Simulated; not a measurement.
Yb: one input, then a changed one

The structure comes from a relaxation in the same program, started in the fcc type, and has space group Fm-3m. Whether it is a known phase or the ground state wasn't checked.

First run: DFT, r2SCAN, all-electron LAPW, scalar-relativistic.

Command: `dft run input.yaml --threads 1 --pin off --max-ram 2048MiB --backend cpu --events-out ev --progress --plain --runs-dir out` The run took 32 s on 1 thread of Intel(R) Xeon(R) Platinum 8175M CPU @ 2.50GHz (Skylake/Cascade Lake) (shared host).

```yaml
crystal:
  lattice:
    - [0.0, 2.6112793414, 2.6112793414]
    - [2.6112793414, 0.0, 2.6112793414]
    - [2.6112793414, 2.6112793414, 0.0]
  atoms:
    - { symbol: Yb, position: [0.0, 0.0, 0.0] }
kpoints:
  mp_grid: { grid: [13, 13, 13] }
  band_path:
    path:
      - [0.0, 0.0, 0.0]
      - [0.5, 0.0, 0.5]
      - [0.625, 0.25, 0.625]
      - [0.375, 0.375, 0.75]
      - [0.0, 0.0, 0.0]
      - [0.5, 0.5, 0.5]
      - [0.5, 0.25, 0.75]
      - [0.5, 0.0, 0.5]
    npoints: 5
scf:
  occupations: { method: fermi_dirac, width: 0.05 }
hamiltonian:
  xc: r2scan
  pseudopotentials: { kind: all_electron, lapw: { basis_error: 0.00025 } }
output:
  forces: true
  stress: true
  eigenvalues: true
```

Result: converged; pressure -0.22 GPa; gap on the k mesh 0.03 eV (the mesh can miss the band edges); 17 SCF iterations.

Where the f shell is localised, expect the real compound to differ from this run without U.

No spin–orbit coupling, which matters for the heavy atoms here.

The input is then changed:

```diff
@@ -20,5 +20,5 @@
     npoints: 5
 scf:
-  occupations: { method: fermi_dirac, width: 0.05 }
+  occupations: { method: fermi_dirac, width: 0.15 }
 hamiltonian:
   xc: r2scan
```

(1) Predict the outcome of the changed run.

Results:

(1) It converged; energy at zero smearing +16.0 meV/atom from the first run; pressure 0.07 GPa; gap on the k mesh 0.05 eV (the mesh can miss the band edges); 17 SCF iterations.
